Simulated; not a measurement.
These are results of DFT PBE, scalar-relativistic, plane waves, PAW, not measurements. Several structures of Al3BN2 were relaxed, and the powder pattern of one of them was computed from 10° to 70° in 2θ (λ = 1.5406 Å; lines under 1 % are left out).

Cu Kα1 powder pattern (kinematic, no thermal factors).
```csv
2θ (°),relative intensity
10.54,5
19.64,100
20.10,29
21.18,2
21.44,13
21.70,72
23.21,12
25.96,28
27.62,7
27.69,2
27.96,2
28.22,13
30.38,4
30.40,17
30.95,23
32.00,1
33.52,31
33.59,10
33.96,17
34.83,38
36.10,3
36.15,56
39.45,6
39.69,58
39.89,12
39.98,3
40.86,5
41.12,14
41.38,16
41.48,19
41.94,9
42.03,38
42.38,2
43.06,8
43.13,2
43.48,5
43.67,3
44.23,7
45.83,11
46.92,21
47.45,6
47.76,4
47.79,24
48.27,7
48.34,1
48.57,3
48.63,1
49.39,21
49.41,5
49.60,4
49.75,1
50.22,2
50.62,4
50.67,1
51.31,5
54.43,11
54.54,2
54.70,3
54.74,6
54.80,3
54.96,5
55.31,5
56.05,7
56.32,3
56.51,4
56.70,5
57.03,4
57.23,1
57.78,1
60.54,3
60.64,9
61.16,1
61.17,12
61.50,1
61.66,2
61.86,4
61.92,2
62.64,1
63.04,2
63.15,14
63.20,2
63.20,12
63.23,2
63.25,2
63.63,4
64.03,1
64.24,1
64.39,1
64.50,9
64.92,4
65.41,2
65.76,2
66.19,10
67.59,1
67.83,4
68.06,8
68.10,2
68.76,1
69.48,1
69.50,6
69.84,5
69.96,2
```

Problem. Which structure gives it?
1. Space group C2/m (No. 12), monoclinic, a = 5.191 Å, b = 9.103 Å, c = 5.304 Å, β = 97.0°. Al on a site of symmetry m has 4 N at 2.05–2.06 Å, 1 B at 2.20 Å and 1 B at 2.62 Å; B is surrounded by 1 B at 1.65 Å and 3 Al at 2.10–2.20 Å; around N on its first site lie 6 Al at 1.98–2.13 Å; 2 more sites not described.
2. Space group P-1 (No. 2), triclinic, a = 4.486 Å, b = 4.585 Å, c = 8.459 Å, α = 94.5°, β = 95.5°, γ = 98.3°. Al on its first site has 2 N at 1.92 Å; around B lie 2 N at 1.45–1.47 Å and 1 Al at 2.23 Å; N on its first site is surrounded by 1 B at 1.47 Å and 3 Al at 1.92–2.02 Å; 3 more sites not described.
3. Space group P6_3/mmc (No. 194), hexagonal, a = 2.867 Å, c = 15.744 Å. Al on a site of symmetry -3m is surrounded by 6 N at 2.03 Å; B is surrounded by 6 Al at 2.28 Å; N is surrounded by 6 Al at 2.03–2.04 Å; 1 more site not described.

Solution. 2. Its strongest line, at 2θ = 19.64°, has d = λ/(2 sin θ) = 4.517 Å and is the (0 1 0) reflection of the conventional P-1 cell with a = 4.486 Å, b = 4.585 Å, c = 8.459 Å, α = 94.5°, β = 95.5°, γ = 98.3°. The others have their strongest lines at 37.4° (1); 43.0° (3).

The cells needn't be stable.
